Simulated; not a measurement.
Level of theory: DFT PBE, scalar-relativistic, plane waves, PAW. Settings: cutoff 420 eV, Γ-centred meshes spaced at most about 0.3 Å⁻¹, and about 0.25 Å⁻¹ or finer for metals (2π included), Gaussian smearing. No spin polarisation.

Temperature and zero-point effects are left out.

Compare these two cells of Ge2SbO3, each relaxed at this level.

A.

```
Ge Sb O
1.0
     2.84493    1.64252    3.86281
    -2.84493    1.64252    3.86281
     0.00000   -3.28504    3.86281
Ge Sb O
2 1 3
Cartesian
  0.0000 0.0000 2.8028
  0.0000 0.0000 8.7857
  0.0000 0.0000 5.7942
  0.0000 -1.6425 1.9314
  1.4225 0.8213 1.9314
  -1.4225 0.8213 1.9314
```

B.

```
Ge Sb O
1.0
     2.72974    1.57602    4.08752
    -2.72974    1.57602    4.08752
     0.00000   -3.15203    4.08752
Ge Sb O
2 1 3
Direct
  0.74411 0.74411 0.74411
  0.25588 0.25588 0.25588
  0.00000 0.00000 0.00000
  0.00000 0.50000 0.00000
  0.50000 0.00000 0.00000
  0.00000 0.00000 0.50000
```

Task: Which is lower in energy, and by how much?

Result: A is lower, by 13 meV/atom. A has space group R-3m (No. 166), 18.1 Å³/atom and no gap on its mesh; B has space group R-3m (No. 166), 17.6 Å³/atom and no gap. Counting O atoms around Ge and Sb (those within 1.25 times the shortest such distance or 1.15 times the sum of covalent radii; the shortest distance is added where it is long for a bond), A has Ge 3, Sb 6 from 2.8 Å and B has Ge 3, Sb 6 from 2.6 Å. Both come from invented guesses.

For metals, differences of a few meV/atom aren't resolved. Spin–orbit coupling, which can matter for Sb, is left out. In R-3m at 18.1 Å³/atom, R-3m at 17.6 Å³/atom an odd number of electrons in the primitive cell allows no gap without spin; a larger cell or a magnetic state could open one. Cells relaxed within their symmetry can be saddle points.
